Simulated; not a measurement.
## Structures of HgH$_{3}$: which is lowest?

Plane-wave DFT with scalar-relativistic PAW potentials, cutoff 420 eV, Γ-centred meshes chosen by cell and gap, Gaussian smearing with energies taken to zero width. Every cell was relaxed (cell and atoms) in a run of its own, within the symmetry of its start. Functional: PBE.

Relaxed structures (starts from databases or built by putting these elements on another compound's sites):
A. Fm-3m, 4 atoms in the computed cell, a = 5.244 Å; sites (symmetry × multiplicity) Hg m-3m × 4, H -43m × 8 + m-3m × 4; start: built
B. I4/mmm, 4 atoms in the computed cell, a = 3.000 Å, c = 7.756 Å; sites (symmetry × multiplicity) Hg 4/mmm × 2, H -4m2 × 4 + 4/mmm × 2; start: built
C. Pm-3m, 4 atoms in the computed cell, a = 3.301 Å; sites (symmetry × multiplicity) Hg m-3m × 1, H 4/mm.m × 3; start: built

**Question.** Rank them by energy. Could pressure change the order?

**Answer.**
| structure | group | E − E(lowest) (meV/atom) | V (Å³/atom) | gap on mesh (eV) |
| --- | --- | --- | --- | --- |
| B | I4/mmm | 0.0 | 8.73 | 0.00 |
| C | Pm-3m | 117 | 9.00 | 0.00 |
| A | Fm-3m | 140 | 9.01 | 0.00 |

B is lowest, 117 meV/atom under C. The lowest is also the densest of these, so pressure wouldn't bring one of the others in at first order. Other structures may lie lower than all of these, and vibrations aren't counted.

Spin-orbit coupling is left out, which matters for the bands of heavy elements.

Time and hardware: 3 timed runs behind this (PBE cell relaxation; inputs of 4 atoms) took 11 to 77 s of wall time each, on one thread of Intel Xeon Platinum 8488C (Sapphire Rapids). Launch command: `dft run input.yaml --threads 1 --pin off --max-ram 2560MiB --backend cpu --events-out ev --progress --plain --runs-dir out`. The hosts were shared, and the program was a development build.
